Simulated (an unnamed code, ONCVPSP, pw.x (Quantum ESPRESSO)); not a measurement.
**From atom to crystal: ONCV potential for germanium**

```json
{
  "Element": "germanium",
  "Generator": "ONCVPSP 4.0.1.1 (patched build)",
  "Type": "optimised norm-conserving Vanderbilt (ONCV)",
  "Functional": "PBE",
  "Relativity": "scalar-relativistic",
  "Frozen core": "[Ar]",
  "Valence charge": "14",
  "Reference configuration": "3d10 4s2 4p2",
  "Partial waves": "4s: rc 1.85 bohr, ncon 3, nbas 6, qcut 2.9 1/bohr, 2 projectors, debl 3.7 Ha; 4p: rc 2.10 bohr, ncon 4, nbas 7, qcut 3.4 1/bohr, 1 projector; 3d: rc 1.20 bohr, ncon 3, nbas 7, qcut 12.7 1/bohr, 3 projectors, debl 0.8 Ha",
  "Local potential": "polynomial inside 0.95 bohr (lpopt 5, dvloc0 4 Ha)",
  "Core correction": "none"
}
```

In the d channel the program set the typed energies aside and used -1.077, 0.250, 1.050 Ha.

Atomic tests: cutoffs needed: 67 Ha and 73 Ha (the cutoffs (Ha) at which the residual kinetic energy of the hardest occupied pseudo-wave falls to 1 and 0.1 mHa per electron); ghost test: no bound ghost flagged; GHOST(+) flagged for s at 68.9 eV; largest excitation error: +22 meV (all-electron minus pseudo) for 3d10 4s1 4p0, out of 4 test configurations.

Crystal test: diamond Ge in pw.x 7.5, no spin, 8³ k-points, Fermi–Dirac smearing 0.01 Ry, cutoffs 170/680 Ry. The lattice is a test structure that the element need not adopt, and mesh and smearing are coarse.

pw.x input:

```
&control
  calculation='scf', prefix='x', pseudo_dir='./', outdir='./tmp', tstress=.true., disk_io='none'
/
&system
  ibrav=0, nat=2, ntyp=1, ecutwfc=170, ecutrho=680, nbnd=23,
  occupations='smearing', smearing='fd', degauss=0.01
/
&electrons
  conv_thr=1e-09, mixing_beta=0.4, electron_maxstep=70
/
ATOMIC_SPECIES
Ge 1.0 Ge.UPF
CELL_PARAMETERS angstrom
  0.00000000 2.88253474 2.88253474
  2.88253474 0.00000000 2.88253474
  2.88253474 2.88253474 0.00000000
ATOMIC_POSITIONS crystal
Ge 0.0000 0.0000 0.0000
Ge 0.2500 0.2500 0.2500
K_POINTS automatic
8 8 8 0 0 0
```

```bash
pw.x < Ge.scf.in > Ge.scf.out
```

**Question.** How does the run end?

**Answer.** It converges; the pressure is -0.15 GPa against 0.00 GPa from all-electron LAPW.  The log shows:

```
     number of k points=    29  Fermi-Dirac smearing, width (Ry)=  0.0100
     iteration #  1     ecut=   170.00 Ry     beta= 0.40
     total energy              =    -355.38233127 Ry
     estimated scf accuracy    <       0.03293370 Ry
     iteration #  2     ecut=   170.00 Ry     beta= 0.40
     total energy              =    -355.38134445 Ry
     estimated scf accuracy    <       0.00969167 Ry
     iteration #  3     ecut=   170.00 Ry     beta= 0.40
     total energy              =    -355.38179448 Ry
     estimated scf accuracy    <       0.00020694 Ry
     iteration #  4     ecut=   170.00 Ry     beta= 0.40
     total energy              =    -355.38182673 Ry
     estimated scf accuracy    <       0.00001137 Ry
     iteration #  5     ecut=   170.00 Ry     beta= 0.40
     total energy              =    -355.38182858 Ry
     estimated scf accuracy    <       0.00000122 Ry
     iteration #  6     ecut=   170.00 Ry     beta= 0.40
     total energy              =    -355.38182872 Ry
     estimated scf accuracy    <       0.00000015 Ry
     iteration #  7     ecut=   170.00 Ry     beta= 0.40
     total energy              =    -355.38182878 Ry
     estimated scf accuracy    <       0.00000001 Ry
     iteration #  8     ecut=   170.00 Ry     beta= 0.40
     total energy              =    -355.38182877 Ry
     estimated scf accuracy    <       0.00000006 Ry
     iteration #  9     ecut=   170.00 Ry     beta= 0.40
     the Fermi energy is     7.8632 ev
!    total energy              =    -355.38182878 Ry
     estimated scf accuracy    <          9.8E-11 Ry
     smearing contrib. (-TS)   =      -0.00082020 Ry
     The total energy is F=E-TS. E is the sum of the following terms:
     one-electron contribution =    -268.04463276 Ry
     hartree contribution      =     151.68339667 Ry
     xc contribution           =     -45.19318573 Ry
     ewald contribution        =    -193.82658676 Ry
     convergence has been achieved in   9 iterations
          total   stress  (Ry/bohr**3)                   (kbar)     P=       -1.55
     Message from routine punch:
     Nothing written, as per user request (disk_io='none')
```

Timing: one of the runs behind this, made with ONCVPSP, needed 4.1 s on one thread of Arm Neoverse V1. The command was `oncvpsp.x < Ge.dat > Ge.out`. The machine was shared, so the time is rough.
